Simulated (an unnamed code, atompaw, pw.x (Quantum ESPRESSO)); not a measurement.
**hafnium (Hf): does the PAW (atompaw) potential hold in the solid?**

* Element: hafnium (Hf)
* Generator: atompaw 4.2.0.5
* Type: PAW
* Functional: PBE
* Relativity: scalar-relativistic
* Frozen core: [Xe] 4f14
* Valence charge: 4
* Reference configuration: 5d2 6s2 6p0
* Partial waves: 6s (bound): rc 3.00 bohr; 6s channel at 0.9 Ry: rc 2.55 bohr; 6p (bound, empty): rc 3.00 bohr; 6p channel at 1.6 Ry: rc 3.00 bohr; 5d (bound): rc 3.00 bohr; 5d channel at 5.15 Ry: rc 3.00 bohr
* Local potential: bessel scheme, radius 2.60 bohr
* Core correction: smooth core density matched at 2.20 bohr
* Augmentation charge: sinc compensation charge, radius 2.80 bohr; PAW radius 3.00 bohr; waves and projectors: custom rrkj gramschmidtortho

Atomic tests: cutoffs needed: 10 Ry and 12 Ry (the cutoffs (Ry, on a coarse ladder) from which the occupation-weighted sum of valence levels, in a spherical-Bessel basis at the reference potential, stays within 10 and 1 mRy of its value at 400 Ry); ghost test: no extra level below or beside the all-electron valence levels (s, p, d, f tested) (spherical-Bessel basis up to 400 Ry, 20 bohr box); lowest eigenvalue of the overlap operator: 0.40 (s channel).

Crystal test: bcc Hf in pw.x 7.5, no spin, 13³ k-points, Fermi–Dirac smearing 0.01 Ry, cutoffs 40/400 Ry. The reference is all-electron LAPW (unnamed code) with the same functional, mesh and smearing; V0 and B0 come from Birch–Murnaghan fits to the pressures at five volumes. Errors are pseudo minus all-electron; Δ is the rms difference of the E(V) curves that follow from these fits, minima aligned, over ±6 % about the mean V0. Mesh and smearing are coarse, so the numbers serve the comparison and aren't converged zero-temperature values; the lattice is a test structure that the element need not adopt.

| V (Å³/atom) | P all-electron (GPa) | P pseudo (GPa) |
| --- | --- | --- |
| 21.255 | 5.72 | 10.50 |
| 21.815 | 2.83 | 7.11 |
| 22.374 | 0.21 | 4.05 |
| 22.933 | -2.14 | 1.28 |
| 23.493 | -4.26 | -1.21 |

All-electron: a0 = 3.553 Å (V0 = 22.42 Å³/atom), B0 = 98.4 GPa.

Pseudopotential: mean pressure error (GPa): +3.87; a0 (Å): 3.594; a0 error (%): +1.16; B0 error (%): +5.1; Δ (meV/atom): 17.6. This is a poor potential for the solid.

Question: At the middle volume, how do free energy and pressure move when the wave cutoff is lowered (ecutrho held at 400 Ry)?

Answer:

```csv
cutoff (Ry),shift of F (meV/atom),shift of P (GPa)
18,+3.9,+0.00
24,+0.9,+0.01
32,+0.2,+0.00
```

Input at the middle volume:

```
&control
  calculation='scf', prefix='x', pseudo_dir='./', outdir='./tmp', tstress=.true., disk_io='low'
/
&system
  ibrav=0, nat=1, ntyp=1, ecutwfc=40, ecutrho=400, nbnd=9,
  occupations='smearing', smearing='fd', degauss=0.01
/
&electrons
  conv_thr=1e-09, mixing_beta=0.4, electron_maxstep=70
/
ATOMIC_SPECIES
Hf 1.0 Hf.UPF
CELL_PARAMETERS angstrom
  -1.77512067 1.77512067 1.77512067
  1.77512067 -1.77512067 1.77512067
  1.77512067 1.77512067 -1.77512067
ATOMIC_POSITIONS crystal
Hf 0.0000 0.0000 0.0000
K_POINTS automatic
13 13 13 0 0 0
```

```bash
pw.x < Hf.scf.in > Hf.scf.out
```

Lines of the output:

```
Message from routine setup:
     using ibrav=0 with symmetry is DISCOURAGED, use correct ibrav instead
     lattice parameter (alat)  =       5.8102  a.u.
     unit-cell volume          =     150.9872 (a.u.)^3
     number of electrons       =         4.00
     number of Kohn-Sham states=            9
     kinetic-energy cutoff     =      40.0000  Ry
     charge density cutoff     =     400.0000  Ry
     scf convergence threshold =      1.0E-09
     Exchange-correlation= SLA PW PBX PBC
     number of k points=    84  Fermi-Dirac smearing, width (Ry)=  0.0100
     iteration #  1     ecut=    40.00 Ry     beta= 0.40
     total energy              =    -618.43936733 Ry
     estimated scf accuracy    <       0.00803056 Ry
     iteration #  2     ecut=    40.00 Ry     beta= 0.40
     total energy              =    -618.41835143 Ry
     estimated scf accuracy    <       0.00260539 Ry
     iteration #  3     ecut=    40.00 Ry     beta= 0.40
     c_bands:  1 eigenvalues not converged
     total energy              =    -618.41991125 Ry
     estimated scf accuracy    <       0.00001085 Ry
     iteration #  4     ecut=    40.00 Ry     beta= 0.40
     c_bands:  1 eigenvalues not converged
     c_bands:  1 eigenvalues not converged
     c_bands:  1 eigenvalues not converged
     c_bands:  1 eigenvalues not converged
     c_bands:  1 eigenvalues not converged
     c_bands:  1 eigenvalues not converged
     total energy              =    -618.42015027 Ry
     estimated scf accuracy    <       0.00001539 Ry
     iteration #  5     ecut=    40.00 Ry     beta= 0.40
     total energy              =    -618.42008245 Ry
     estimated scf accuracy    <       0.00002736 Ry
     iteration #  6     ecut=    40.00 Ry     beta= 0.40
     total energy              =    -618.42009881 Ry
     estimated scf accuracy    <       0.00001059 Ry
     iteration #  7     ecut=    40.00 Ry     beta= 0.40
     total energy              =    -618.42007854 Ry
     estimated scf accuracy    <       0.00000081 Ry
     iteration #  8     ecut=    40.00 Ry     beta= 0.40
     total energy              =    -618.42007902 Ry
     estimated scf accuracy    <       0.00000087 Ry
     iteration #  9     ecut=    40.00 Ry     beta= 0.40
     total energy              =    -618.42007900 Ry
     estimated scf accuracy    <       0.00000017 Ry
     iteration # 10     ecut=    40.00 Ry     beta= 0.40
     total energy              =    -618.42007905 Ry
     estimated scf accuracy    <          1.3E-09 Ry
     iteration # 11     ecut=    40.00 Ry     beta= 0.40
     total energy              =    -618.42007904 Ry
     estimated scf accuracy    <       0.00000002 Ry
     iteration # 12     ecut=    40.00 Ry     beta= 0.40
     total energy              =    -618.42007904 Ry
     estimated scf accuracy    <          4.6E-09 Ry
     iteration # 13     ecut=    40.00 Ry     beta= 0.40
     the Fermi energy is     8.7644 ev
!    total energy              =    -618.42007904 Ry
     estimated scf accuracy    <          5.9E-11 Ry
     smearing contrib. (-TS)   =      -0.00878585 Ry
     The total energy is F=E-TS. E is the sum of the following terms:
     one-electron contribution =       5.93704065 Ry
     hartree contribution      =       0.00442331 Ry
     xc contribution           =      -6.39792641 Ry
     ewald contribution        =      -8.67906927 Ry
     one-center paw contrib.   =    -609.27576147 Ry
     convergence has been achieved in  13 iterations
          total   stress  (Ry/bohr**3)                   (kbar)     P=       40.52
```

The run at the middle volume (84 k-points, 13 iterations) took about 26 s on one core of a shared host (Intel(R) Xeon(R) Platinum 8259CL CPU @ 2.50GHz, 96 threads, 755 GiB, load 62).
